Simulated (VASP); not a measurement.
# WS₂: self-consistent run

WS₂, P6_3/mmc (no. 194), 6 atoms in the cell. PBEsol; PAW potentials W_sv, S (PBE set).

What the run is for: levels.

## Input

INCAR:
```
  ADDGRID = F
  ALGO = Normal
  EDIFF = 1E-8
  EFERMI = MIDGAP
  ENCUT = 690
  GGA = PS
  GGA_COMPAT = F
  ISIF = 2
  ISMEAR = 0
  LASPH = T
  LCHARG = F
  LREAL = F
  LWAVE = F
  NBANDS = 54
  NELM = 120
  PREC = Accurate
  SIGMA = 0.03
```

KPOINTS:
```
Automatic mesh
0
Gamma
  13 13 3
  0 0 0
```

POSCAR:
```
WS2
1.0
    3.1800000000      0.0000000000      0.0000000000
   -1.5900000000      2.7539607840      0.0000000000
    0.0000000000      0.0000000000     12.5000000000
W S
2 4
Direct
    0.6666666667      0.3333333333      0.7500000000
    0.3333333333      0.6666666667      0.2500000000
    0.6666666667      0.3333333333      0.3750000000
    0.3333333333      0.6666666667      0.8750000000
    0.6666666667      0.3333333333      0.1250000000
    0.3333333333      0.6666666667      0.6250000000
```

Commands:
```
cat potpaw_PBE.64/W_sv/POTCAR potpaw_PBE.64/S/POTCAR > POTCAR
mpirun -np 1 vasp_std > vasp.out
```

## Result

- Pressure (GPa): -2.55
- Gap on the mesh (eV): 1.054
- Fermi level (eV): 7.550

Levels at the zone centre (eV from the valence top there):

| 1 | 2 | 3 |
|---|---|---|
| -1.117 | 0.000 | 2.254 |

The largest force is 0.134 eV/A.

VASP 6.6.1 took 195 s on 1 core (Intel Xeon Platinum 8559C (Emerald Rapids)), a shared host.
